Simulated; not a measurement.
# CoSi2/AlP/NiSi2: conductance against the thickness of the layer, part 2 of 6

Aim: the conductance of CoSi2/AlP/NiSi2 junctions as the barrier thickens. The lower electrode is CoSi2 fluorite(111) turned by 180 degrees (type B), the upper one NiSi2 fluorite(111); the barrier is AlP zinc blende(111) (whole bilayers). In the first transport cell, after relaxation, the nearest pair of electrode and barrier is Si–P at 2.30 Å, along the normal, at the lower face and Si–Al at 2.50 Å, along the normal, at the upper one. All share a net of side 3.79 Å, which strains the lower electrode by +0.0 %, the upper one by -1.3 % and the barrier by -2.7 %, against typed lattice constants near PBE's. The first steps treat the bulk electrodes alone.

PBE DFT, plane waves, PAW files (the session's first sound run).

So far. Step 2 (The strained electrode): Little changed from the start: no atom moved by 0.005 Å and no cell edge by 0.1 %.

## (3) The strained electrode

System of this step: Si2Ni (NiSi2). The structure is trigonal, space group R-3m (No. 166). Conventional cell: a = 3.790 Å, b = 3.790 Å, c = 9.490 Å, α = 90.00°, β = 90.00°, γ = 120.00°. Nearest to Si lie 4 Ni at 2.33 to 2.37 Å. Nearest to Ni lie 8 Si at 2.33 to 2.37 Å. Farther neighbours are not listed.

The electrode is held to the junction's net and relaxed along the normal; its spacing is used for the ideal lead layers.

File input.yaml:

```yaml
crystal:
  lattice:
    - [3.79, 0.0, 0.0]
    - [-1.895, 3.2822362803, 0.0]
    - [0.0, 0.0, 9.4900647171]
  atoms:
    - { symbol: Si, position: [0.0, 0.0, 0.0] }
    - { symbol: Ni, position: [0.3333333333, 0.6666666667, 0.0833333333] }
    - { symbol: Si, position: [0.6666666667, 0.3333333333, 0.1666666667] }
    - { symbol: Si, position: [0.3333333333, 0.6666666667, 0.3333333333] }
    - { symbol: Ni, position: [0.6666666667, 0.3333333333, 0.4166666667] }
    - { symbol: Si, position: [0.0, 0.0, 0.5] }
    - { symbol: Si, position: [0.6666666667, 0.3333333333, 0.6666666667] }
    - { symbol: Ni, position: [0.0, 0.0, 0.75] }
    - { symbol: Si, position: [0.3333333333, 0.6666666667, 0.8333333333] }
kpoints:
  mp_grid: { grid: [12, 12, 3] }
scf:
  occupations: { method: fermi_dirac, width: 0.1 }
  max_iter: 150
hamiltonian:
  xc: pbe
relax:
  f_tol: 0.01
  max_steps: 40
  cell: { fix: [a, b, angles] }
```

Launch:

```bash
$ dft run input.yaml --threads 8 --pin off --max-ram 24576MiB --backend cpu --events-out ev --progress --plain --runs-dir out
```

Numbers of over 12 decimals in the logs are rounded to 6 here.

The log of the run:

```text
[...]
Crystal: 9 atoms, lattice volume = 118.053 Å³
Basis set: ecut = 420 eV, 2299 PW (Γ), exchange–correlation on 54×54×128 points (8 copies of the dense FFT grid, shifted against one another)
Bands: 48, of which v1, the nominal top of the filled ones, is band 39 counted from 1 (38 counted from 0)
Symmetry: 36 space group operations
[...]
k-points: 50 of 432
[...]
SCF iter   1: F=—  HF=-21337.205520 eV  |F-HF|=—  |Δ(HF+E_count)|=         —  Δρ=1.04e-2  dr2=9.20e-2  ethr=1.77e-3  ⟨swp⟩=7.8  Hψ=10412  notcnv=0  defer=3
[...]
SCF iter   8: F=-21337.195054 eV  HF=-21337.195054 eV  |F-HF|=8.00e-11  |Δ(HF+E_count)|=   1.48e-7  Δρ=2.65e-6  dr2=1.20e-8  ethr=1.28e-10  ⟨swp⟩=4.2  Hψ=8522  notcnv=0
SCF 1 converged in 8 iterations: F = -21337.195054 eV  dr2 = 1.20e-8
[...]
relax step   1: F+E_penalty+E_count = -21337.19505447 eV  Δ(F+E_penalty+E_count) = +0.000e0 eV  max|allowed force component| = 2.062e-1 eV/Å  Δτ_max = 0.0000 Å  P = +3.974 GPa  Ω = 118.053 Å³  fix = [a, b, alpha, beta, gamma]  reactions: a +5.367, b +5.367 GPa  (8 SCF iters, dr2 threshold 1.00e-7 eV, accepted)
Crystal: 9 atoms, lattice volume = 118.603 Å³
Basis set: ecut = 420 eV, 2323 PW (Γ), exchange–correlation on 54×54×128 points (8 copies of the dense FFT grid, shifted against one another)
[...]
SCF iter   6: F=-21337.208094 eV  HF=-21337.208094 eV  |F-HF|=8.46e-9  |Δ(HF+E_count)|=   2.66e-7  Δρ=9.59e-6  dr2=1.11e-7  ethr=1.07e-9  ⟨swp⟩=3.0  Hψ=9299  notcnv=0
SCF 2 converged in 6 iterations: F = -21337.208094 eV  dr2 = 1.11e-7
relax step   2: F+E_penalty+E_count = -21337.20809444 eV  Δ(F+E_penalty+E_count) = -1.304e-2 eV  max|allowed force component| = 1.312e-1 eV/Å  Δτ_max = 0.0104 Å  P = +3.233 GPa  Ω = 118.603 Å³  energy of the carried Pulay correction = -1.623e-4 eV  fix = [a, b, alpha, beta, gamma]  reactions: a +4.657, b +4.657 GPa  (6 SCF iters, dr2 threshold 9.00e-7 eV, accepted)
Crystal: 9 atoms, lattice volume = 119.117 Å³
Basis set: ecut = 420 eV, 2349 PW (Γ), exchange–correlation on 54×54×128 points (8 copies of the dense FFT grid, shifted against one another)
[...]
SCF iter   6: F=-21337.214917 eV  HF=-21337.214917 eV  |F-HF|=3.43e-8  |Δ(HF+E_count)|=   3.25e-7  Δρ=9.82e-6  dr2=1.33e-7  ethr=1.15e-9  ⟨swp⟩=4.0  Hψ=8355  notcnv=0
SCF 3 converged in 6 iterations: F = -21337.214917 eV  dr2 = 1.33e-7
relax step   3: F+E_penalty+E_count = -21337.21491735 eV  Δ(F+E_penalty+E_count) = -6.823e-3 eV  max|allowed force component| = 4.970e-3 eV/Å  Δτ_max = 0.0156 Å  P = +2.560 GPa  Ω = 119.117 Å³  energy of the carried Pulay correction = -3.132e-4 eV  fix = [a, b, alpha, beta, gamma]  reactions: a +3.835, b +3.835 GPa  (6 SCF iters, dr2 threshold 9.00e-7 eV, accepted)
Basis set: ecut = 420 eV, 2349 PW (Γ), exchange–correlation on 54×54×144 points (8 copies of the dense FFT grid, shifted against one another)
[...]
SCF iter   6: F=-21337.215221 eV  HF=-21337.215221 eV  |F-HF|=7.28e-12  |Δ(HF+E_count)|=  6.58e-10  Δρ=1.24e-7  dr2=9.94e-12  ethr=1.00e-12  ⟨swp⟩=4.3  Hψ=8539  notcnv=0
SCF 4 converged in 6 iterations: F = -21337.215221 eV  dr2 = 9.94e-12
relax step   4: F+E_penalty+E_count = -21337.21522115 eV  Δ(F+E_penalty+E_count) = -3.038e-4 eV  max|allowed force component| = 5.033e-3 eV/Å  Δτ_max = 0.0000 Å  P = +2.561 GPa  Ω = 119.117 Å³  fix = [a, b, alpha, beta, gamma]  reactions: a +3.836, b +3.836 GPa  stress off target by 1.30e-2 GPa on what of the cell is left free  SCF on the basis re-selected at this cell (its energy is not comparable with the rows above)  (6 SCF iters)
basis re-selected at this cell: Δ(F+E_penalty+E_count) = -3.038e-4 eV, ΔP = +0.001 GPa vs the last step (what re-selecting the basis moved, of the pressure what is left beyond the Pulay correction that the steps carried, after the strain that the cell walked since its last selection, with what the two solves' SCF thresholds leave and, on support functions, any second-order correction that the steps lacked; it is no measure of the basis error at this ecutwfc). The dense FFT grid was sized anew with the basis: this SCF ran on 27×27×72 points, the steps before it on 27×27×64, so part of this shift can come from that change (see relax.cell in the input reference). [rest of the remark cut]
SCF converged after 6 iterations
Free energy (F): -21337.215221 eV
[...]
Internal energy: -21337.129131 eV  (E = F + TS)
E sigma→0 (E₀):  -21337.172176 eV
Entropy (-TS):   -0.086090 eV (-9.566 meV/atom)
Fermi energy:    13.165956 eV
[...]
--- Forces (eV/Å), atoms counted from 1 ---
  atom   1  Si     0.00000000    -0.00000000    -0.00503322
  atom   2  Ni     0.00000000     0.00000000     0.00000000
  atom   3  Si     0.00000000     0.00000000     0.00503322
  atom   4  Si     0.00000000     0.00000000    -0.00503322
  atom   5  Ni    -0.00000000     0.00000000     0.00000000
  atom   6  Si    -0.00000000     0.00000000     0.00503322
  atom   7  Si    -0.00000000     0.00000000    -0.00503322
  atom   8  Ni    -0.00000000    -0.00000000    -0.00000000
  atom   9  Si     0.00000000     0.00000000     0.00503322
  max |Σ_I F_I| component: 7.40e-17 eV/Å
--- Stress (GPa, compression-positive) ---
        3.835706      -0.000000      -0.000000
       -0.000000       3.835706      -0.000000
       -0.000000      -0.000000       0.013019
  P = ⅓ Tr σ = 2.5615 GPa (25.615 kbar)
--- Relaxed structure (3 steps of the walk, 3 accepted, 1 SCFs on fresh bases) ---
[...]
cell:  # Å, volume = 119.1171 Å³
    - [3.790000, 0, 0]
    - [-1.895000, 3.282236, 0]
    - [0, 0, 9.575581]
  atoms:
    - { symbol: Si, position: [-7.595085642787989e-19, 0, -0.00273207] }
    - { symbol: Ni, position: [0.333333, 0.666667, 0.083333] }
    - { symbol: Si, position: [0.666667, 0.333333, 0.169399] }
    - { symbol: Si, position: [0.333333, 0.666667, 0.330601] }
    - { symbol: Ni, position: [0.666667, 0.333333, 0.416667] }
    - { symbol: Si, position: [7.595085642787988e-19, 0, 0.502732] }
    - { symbol: Si, position: [0.666667, 0.333333, 0.663935] }
    - { symbol: Ni, position: [0, 0, 0.75] }
    - { symbol: Si, position: [0.333333, 0.666667, 0.836065] }
```

It took 8.5 s on 8 threads of Arm Neoverse V2, shared host; peak memory 0.72 GiB.

This run has no spin polarisation, although Ni can carry a moment.

Step by step:

| step | energy less that of the first step (eV) | largest force component (eV/Å) | pressure (GPa) | volume (Å³) |
| --- | --- | --- | --- | --- |
| 1 | 0.0000 | 0.2062 | 3.97 | 118.05 |
| 2 | -0.0130 | 0.1312 | 3.23 | 118.60 |
| 3 | -0.0199 | 0.0050 | 2.56 | 119.12 |
| 4* | -0.0202 | 0.0050 | 2.56 | 119.12 |

Relaxation steps marked * repeat the geometry before them on a plane-wave basis chosen anew for their cell, so energy and pressure can jump there.

Forces are held to the 36 operations that the run works with; a distortion that breaks them can't arise in this run.

| conventional cell, symmetrised | before | after | change |
| --- | --- | --- | --- |
| a (Å) | 3.790 | 3.790 | -0.0 % |
| b (Å) | 3.790 | 3.790 | -0.0 % |
| c (Å) | 9.490 | 9.576 | +0.9 % |
| volume (Å³/atom) | 13.12 | 13.24 | +0.9 % |

The atoms that moved most (Å, as changes of fractional coordinates times the final cell):

| atom | dx | dy | dz | length |
| --- | --- | --- | --- | --- |
| Si9 | 0.000 | 0.000 | 0.026 | 0.026 |
| Si7 | 0.000 | 0.000 | -0.026 | 0.026 |
| Si3 | 0.000 | 0.000 | 0.026 | 0.026 |
| Si1 | 0.000 | 0.000 | -0.026 | 0.026 |
| Si6 | 0.000 | 0.000 | 0.026 | 0.026 |
| Si4 | 0.000 | 0.000 | -0.026 | 0.026 |

Numbers from this step:

```yaml
free_energy: -21337.2152 eV
fermi_energy: 13.17 eV
pressure: 2.561 GPa
```

The relaxation ends with a largest force component of 0.0050 eV/Å.

## (4) Relaxation

System of this step: CoSi2/AlP/NiSi2. The cell holds 14 atoms: 6 Si, 1 Co, 3 P, 3 Al and 1 Ni. Its edges and angles: a = 3.790 Å, b = 3.790 Å, c = 34.152 Å, α = 90.0°, β = 90.0°, γ = 120.0°. Vacuum lies along c.

Tunnelling depends exponentially on distance, so the interfaces are relaxed first. A short slab in vacuum serves: only the barrier and the layers next to it are taken over, and later cells can add or drop layers in the barrier's middle. The dipole correction removes the field that unlike faces would set up across the vacuum.

File input.yaml:

```yaml
crystal:
  lattice:
    - [3.79, 0.0, 0.0]
    - [-1.895, 3.2822362803, 0.0]
    - [0.0, 0.0, 34.1522228495]
  atoms:
    - { symbol: Si, position: [0.66666667, 0.33333333, 0.2342453677] }
    - { symbol: Si, position: [0.0, 0.0, 0.2795520852] }
    - { symbol: Co, position: [0.66666667, 0.33333333, 0.3022054439] }
    - { symbol: Si, position: [0.33333333, 0.66666667, 0.3248588027] }
    - { symbol: P, position: [0.33333333, 0.66666667, 0.3901546989] }
    - { symbol: Al, position: [0.66666667, 0.33333333, 0.4138857644] }
    - { symbol: P, position: [0.66666667, 0.33333333, 0.4850789607] }
    - { symbol: Al, position: [0.0, 0.0, 0.5088100262] }
    - { symbol: P, position: [0.0, 0.0, 0.5800032225] }
    - { symbol: Al, position: [0.33333333, 0.66666667, 0.6037342879] }
    - { symbol: Si, position: [0.33333333, 0.66666667, 0.6731294781] }
    - { symbol: Ni, position: [0.66666667, 0.33333333, 0.6962857667] }
    - { symbol: Si, position: [0.0, 0.0, 0.7194420552] }
    - { symbol: Si, position: [0.66666667, 0.33333333, 0.7657546323] }
kpoints:
  mp_grid: { grid: [8, 8, 1] }
scf:
  occupations: { method: fermi_dirac, width: 0.1 }
  max_iter: 150
hamiltonian:
  xc: pbe
efield:
  axis: 3
  dipole_correction: true
relax:
  f_tol: 0.04
  max_steps: 60
output:
  forces: true
```

The log of the run:

```text
[...]
Crystal: 14 atoms, lattice volume = 424.843 Å³
Basis set: ecut = 420 eV, 8359 PW (Γ), exchange–correlation on 54×54×480 points (8 copies of the dense FFT grid, shifted against one another)
Bands: 56, of which v1, the nominal top of the filled ones, is band 42 counted from 1 (41 counted from 0)
Symmetry: 6 space group operations
[...]
k-points: 10 of 64 (time reversal used)
[...]
SCF iter   1: F=—  HF=-18661.923258 eV  |F-HF|=—  |Δ(HF+E_count)|=         —  Δρ=4.80e-3  dr2=7.49e-1  ethr=1.77e-3  p=0.011 e·Å  D=4.66e-3 V/Å  ΔV_dip=-0.16 eV  dr2_dipole=5.43e-1  V_vac-E_F(+/−)=4.82/4.98 eV  ⟨swp⟩=11.7  Hψ=3516  notcnv=0  defer=10
efield: sawtooth ramp at fractional position 0.9500 (placed from the atoms, in the widest stretch of the axis that holds none; the zero of the levels goes with the place), width 0.1000; the density the first Hamiltonian is built on has a dipole p = 0.011 e·Å; the dipole correction subtracts the counter field D = 4.66e-3 V/Å, which shifts the + side's vacuum level by -0.16 eV against the − side's; the planar-averaged density in the ramp window peaks in size at 2.8e-5 e/Å³
[...]
SCF iter   2: F=—  HF=-18661.914976 eV  |F-HF|=—  |Δ(HF+E_count)|=   8.28e-3  Δρ=7.95e-3  dr2=2.16e-1  ethr=9.03e-4  p=0.016 e·Å  D=6.78e-3 V/Å  ΔV_dip=-0.23 eV  dr2_dipole=2.29e-3  V_vac-E_F(+/−)=5.07/5.30 eV  ⟨swp⟩=2.7  Hψ=826  notcnv=0  defer=29
[...]
SCF iter   8: F=-18661.898113 eV  HF=-18661.898119 eV  |F-HF|=6.03e-6  |Δ(HF+E_count)|=   4.97e-7  Δρ=2.03e-5  dr2=7.80e-6  ethr=4.82e-8  p=0.017 e·Å  D=7.06e-3 V/Å  ΔV_dip=-0.24 eV  dr2_dipole=2.99e-7  V_vac-E_F(+/−)=5.11/5.35 eV  ⟨swp⟩=4.5  Hψ=1828  notcnv=0
SCF 1 converged in 8 iterations: F = -18661.898113 eV  dr2 = 7.80e-6
[...]
relax step   1: F+E_penalty+E_count = -18661.89811263 eV  Δ(F+E_penalty+E_count) = +0.000e0 eV  max|allowed force component| = 1.166e0 eV/Å  Δτ_max = 0.0000 Å  (8 SCF iters, dr2 threshold 4.00e-5 eV, accepted)
[...]
SCF iter   1: F=—  HF=-18662.119085 eV  |F-HF|=—  |Δ(HF+E_count)|=         —  Δρ=8.00e-3  dr2=6.82e-1  ethr=8.13e-4  p=0.017 e·Å  D=7.06e-3 V/Å  ΔV_dip=-0.24 eV  dr2_dipole=2.71e-2  V_vac-E_F(+/−)=5.08/5.32 eV  ⟨swp⟩=1.4  Hψ=2445  notcnv=0  defer=26
efield: sawtooth ramp at fractional position 0.9500 (handed on by an earlier solve), width 0.1000; the density the first Hamiltonian is built on has a dipole p = 0.017 e·Å; the dipole correction subtracts the counter field D = 7.06e-3 V/Å, which shifts the + side's vacuum level by -0.24 eV against the − side's; the planar-averaged density in the ramp window peaks in size at 8.3e-6 e/Å³
[...]
SCF iter   2: F=—  HF=-18662.083683 eV  |F-HF|=—  |Δ(HF+E_count)|=   3.54e-2  Δρ=5.05e-3  dr2=1.45e-1  ethr=8.13e-4  p=0.019 e·Å  D=8.25e-3 V/Å  ΔV_dip=-0.28 eV  dr2_dipole=3.23e-2  V_vac-E_F(+/−)=5.03/5.31 eV  ⟨swp⟩=2.9  Hψ=929  notcnv=0  defer=26
[...]
SCF iter   8: F=-18662.060707 eV  HF=-18662.060736 eV  |F-HF|=2.89e-5  |Δ(HF+E_count)|=   1.12e-5  Δρ=6.90e-5  dr2=3.27e-5  ethr=1.02e-7  p=0.017 e·Å  D=7.34e-3 V/Å  ΔV_dip=-0.25 eV  dr2_dipole=1.43e-5  V_vac-E_F(+/−)=5.15/5.40 eV  ⟨swp⟩=3.6  Hψ=2234  notcnv=0
SCF 2 converged in 8 iterations: F = -18662.060707 eV  dr2 = 3.27e-5
relax step   2: F+E_penalty+E_count = -18662.06070702 eV  Δ(F+E_penalty+E_count) = -1.626e-1 eV  max|allowed force component| = 8.222e-1 eV/Å  Δτ_max = 0.1106 Å  (8 SCF iters, dr2 threshold 8.50e-5 eV, accepted)
SCF iter   1: F=—  HF=-18662.200484 eV  |F-HF|=—  |Δ(HF+E_count)|=         —  Δρ=1.65e-2  dr2=2.83e0  ethr=3.10e-3  p=0.017 e·Å  D=7.34e-3 V/Å  ΔV_dip=-0.25 eV  dr2_dipole=1.28e0  V_vac-E_F(+/−)=5.09/5.34 eV  ⟨swp⟩=4.4  Hψ=1746  notcnv=0  defer=21
[...]
SCF iter   8: F=-18662.086769 eV  HF=-18662.086801 eV  |F-HF|=3.13e-5  |Δ(HF+E_count)|=   3.59e-5  Δρ=5.65e-5  dr2=3.63e-5  ethr=5.09e-8  p=0.022 e·Å  D=9.26e-3 V/Å  ΔV_dip=-0.32 eV  dr2_dipole=2.65e-5  V_vac-E_F(+/−)=5.19/5.51 eV  ⟨swp⟩=4.0  Hψ=2252  notcnv=0
SCF 3 converged in 8 iterations: F = -18662.086769 eV  dr2 = 3.63e-5
relax step   3: F+E_penalty+E_count = -18662.08676932 eV  Δ(F+E_penalty+E_count) = -2.606e-2 eV  max|allowed force component| = 5.321e-1 eV/Å  Δτ_max = 0.1971 Å  (8 SCF iters, dr2 threshold 4.22e-5 eV, accepted)
[...]
relax step   4: F+E_penalty+E_count = -18662.11742421 eV  Δ(F+E_penalty+E_count) = -3.065e-2 eV  max|allowed force component| = 6.880e-2 eV/Å  Δτ_max = 0.1013 Å  (6 SCF iters, dr2 threshold 1.00e-4 eV, accepted)
SCF iter   1: F=—  HF=-18662.119328 eV  |F-HF|=—  |Δ(HF+E_count)|=         —  Δρ=1.13e-3  dr2=1.80e-2  ethr=4.53e-4  p=0.020 e·Å  D=8.61e-3 V/Å  ΔV_dip=-0.29 eV  dr2_dipole=1.29e-2  V_vac-E_F(+/−)=5.18/5.48 eV  ⟨swp⟩=2.4  Hψ=862  notcnv=0  defer=24
[...]
SCF iter   9: F=-18662.119369 eV  HF=-18662.119369 eV  |F-HF|=4.42e-8  |Δ(HF+E_count)|=   3.09e-7  Δρ=2.57e-6  dr2=6.13e-8  ethr=1.20e-10  p=0.020 e·Å  D=8.61e-3 V/Å  ΔV_dip=-0.29 eV  dr2_dipole=4.43e-8  V_vac-E_F(+/−)=5.19/5.48 eV  ⟨swp⟩=4.7  Hψ=1864  notcnv=0
SCF 5 converged in 9 iterations: F = -18662.119369 eV  dr2 = 6.13e-8
relax step   5: F+E_penalty+E_count = -18662.11936938 eV  Δ(F+E_penalty+E_count) = -1.945e-3 eV  max|allowed force component| = 2.663e-2 eV/Å  Δτ_max = 0.0159 Å  (9 SCF iters, accepted)
SCF converged after 9 iterations
Free energy (F): -18662.119369 eV
[...]
Internal energy: -18661.911310 eV  (E = F + TS)
E sigma→0 (E₀):  -18662.015340 eV
Entropy (-TS):   -0.208059 eV (-14.861 meV/atom)
Fermi energy:    2.274941 eV
Dipole field:    D = 0.008411 V/Å  (p = 0.019749 e·Å, saw-weighted, corrected)
Work function:   Φ+ = 5.1930 eV   Φ− = 5.4803 eV
Levels:          The Fermi level and band energies are counted from a zero that moves with the ramp; work functions are not
[...]
--- Forces (eV/Å), atoms counted from 1 ---
  atom   1  Si     0.00000000    -0.00000000    -0.00128692
  atom   2  Si     0.00000000    -0.00000000     0.01298144
  atom   3  Co     0.00000000    -0.00000000    -0.01969069
  atom   4  Si     0.00000000     0.00000000     0.00039710
  atom   5  P      0.00000000    -0.00000000     0.01349673
  atom   6  Al     0.00000000     0.00000000    -0.01309465
  atom   7  P      0.00000000    -0.00000000     0.01058206
  atom   8  Al     0.00000000     0.00000000    -0.00621794
  atom   9  P      0.00000000    -0.00000000     0.00803044
  atom  10  Al     0.00000000     0.00000000    -0.00482934
  atom  11  Si     0.00000000     0.00000000     0.00822746
  atom  12  Ni     0.00000000    -0.00000000    -0.02663230
  atom  13  Si     0.00000000     0.00000000     0.02423500
  atom  14  Si     0.00000000    -0.00000000    -0.00618837
  max |Σ_I F_I| component: 1.00e-5 eV/Å
--- Relaxed structure (5 steps of the walk, 5 accepted, 0 SCFs on fresh bases) ---
  F+E_penalty+E_count = -18662.11936938 eV   max|allowed force component| = 2.663e-2 eV/Å
  atoms:
    - { symbol: Si, position: [0.666667, 0.333333, 0.230445] }
    - { symbol: Si, position: [-1.5860329011843324e-17, -3.700743411970664e-17, 0.277879] }
    - { symbol: Co, position: [0.666667, 0.333333, 0.295437] }
    - { symbol: Si, position: [0.333333, 0.666667, 0.322652] }
    - { symbol: P, position: [0.333333, 0.666667, 0.389872] }
    - { symbol: Al, position: [0.666667, 0.333333, 0.414605] }
    - { symbol: P, position: [0.666667, 0.333333, 0.484175] }
    - { symbol: Al, position: [-1.5860329011842933e-17, -3.700743411970586e-17, 0.509013] }
    - { symbol: P, position: [-1.586032901184295e-17, -3.7007434119705896e-17, 0.578689] }
    - { symbol: Al, position: [0.333333, 0.666667, 0.603368] }
    - { symbol: Si, position: [0.333333, 0.666667, 0.676455] }
    - { symbol: Ni, position: [0.666667, 0.333333, 0.700622] }
[...]
- { symbol: Si, position: [0.666667, 0.333333, 0.768612] }
```

Run time: 15 s. Hardware: 8 threads; peak memory 1.3 GiB.

This run has no spin polarisation, although Co and Ni can carry a moment.

The steps of the relaxation:

| step | energy less that of the first step (eV) | largest force component (eV/Å) |
| --- | --- | --- |
| 1 | 0.0000 | 1.1661 |
| 2 | -0.1626 | 0.8222 |
| 3 | -0.1887 | 0.5321 |
| 4 | -0.2193 | 0.0688 |
| 5 | -0.2213 | 0.0266 |

The run keeps the 6 symmetry operations that it works with, so distortions that break them were not tested.

The atoms that moved most (Å):

| atom | dx | dy | dz | length |
| --- | --- | --- | --- | --- |
| Co3 | 0.000 | 0.000 | -0.231 | 0.231 |
| Si13 | 0.000 | 0.000 | 0.201 | 0.201 |
| Ni12 | 0.000 | 0.000 | 0.148 | 0.148 |
| Si1 | 0.000 | 0.000 | -0.130 | 0.130 |
| Si11 | 0.000 | 0.000 | 0.114 | 0.114 |
| Si14 | 0.000 | 0.000 | 0.098 | 0.098 |
| Si4 | 0.000 | 0.000 | -0.075 | 0.075 |
| Si2 | 0.000 | 0.000 | -0.057 | 0.057 |

This step gave:

```
free energy               : -18662.1194 eV
Fermi energy              : 2.275 eV
work function, upper face : 5.193 eV
work function, lower face : 5.480 eV
dipole moment             : 0.01975 e·Å
dipole field              : 0.008411 V/Å
```

The largest force component on a free atom ends at 0.027 eV/Å. The work functions of the outer faces are 5.48 and 5.19 eV.

(Continued in part 3 of 6.)

[Logs are printed without paths, hosts, clocks, repeated set-up lines and the standing remarks that a program may print on its own settings, such as how far it seeks lower states.]

[Hosts, paths, dates, database ids (printed as entryN), source tags and the programs' standing remarks are cut or masked in the printed files.]
